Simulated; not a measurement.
Computed with an electronic-structure code, DFT PBE, scalar-relativistic, plane waves, PAW. All cells share a 420 eV cutoff and Γ-centred k meshes spaced at most about 0.3 Å⁻¹ (about 0.25 or finer for metals, 2π included). No spin polarisation.

These are static total energies at zero pressure.

Two relaxed structures of AlAs5:

A.

```
Al As
1.0
     5.01889    0.00000    0.00000
    -2.50945    4.34649    0.00000
     0.00000    0.00000    5.33844
Al As
1 5
Direct
  0.00000 0.00000 0.00000
  0.33333 0.66667 0.50000
  0.66667 0.33333 0.50000
  0.33333 0.66667 0.00000
  0.66667 0.33333 0.00000
  0.00000 0.00000 0.50000
```

B.

```
Al As
1.0
     3.87332    0.00000    0.00000
    -1.93666    3.35439    0.00000
     0.00000    0.00000   22.13942
Al As
2 10
Direct
  0.33333 0.66667 0.03980
  0.66667 0.33333 0.96020
  0.00000 0.00000 0.39185
  0.33333 0.66667 0.44912
  0.00000 0.00000 0.60815
  0.66667 0.33333 0.55088
  0.66667 0.33333 0.08173
  0.33333 0.66667 0.23199
  0.33333 0.66667 0.91827
  0.66667 0.33333 0.76801
  0.33333 0.66667 0.70981
  0.66667 0.33333 0.29019
```

Question: Which form is favoured at zero pressure, and by what margin per atom?

Answer: B is lower, by 241 meV/atom. A has space group P6/mmm (No. 191), 19.4 Å³/atom and no gap on its mesh; B has space group P-3m1 (No. 164), 24.0 Å³/atom and no gap. Counting As atoms around Al (those within 1.25 times the shortest such distance or 1.15 times the sum of covalent radii; a plus sign parts nearer from farther groups), A has Al 8 and B has Al 3+1. B holds As–As nets (shortest 2.57 Å); in A the shortest As–As distance is 2.67 Å, near bonding range too. In A, around Al lie 2 As at 2.67 Å and 6 As at 2.90 Å; around As on a site of symmetry -6m2 lie 2 As at 2.67 Å and 6 As at 2.90 Å; As on a second site of symmetry -6m2 has 2 As at 2.67 Å, 3 Al at 2.90 Å and 3 As at 2.90 Å; 1 more site not described. In B, Al has 3 As at 2.42 Å, 1 As at 2.69 Å and 3 Al at 2.85 Å; As on its first site has 3 As at 2.57 Å; As on its second site has 3 As at 2.57 Å; 3 more sites not described. Both come from invented guesses.

Weakly bound directions are ill-defined at this level, which has no dispersion term (P-3m1), and this can change margins and order among such cells. Cells relaxed within their symmetry can be saddle points.
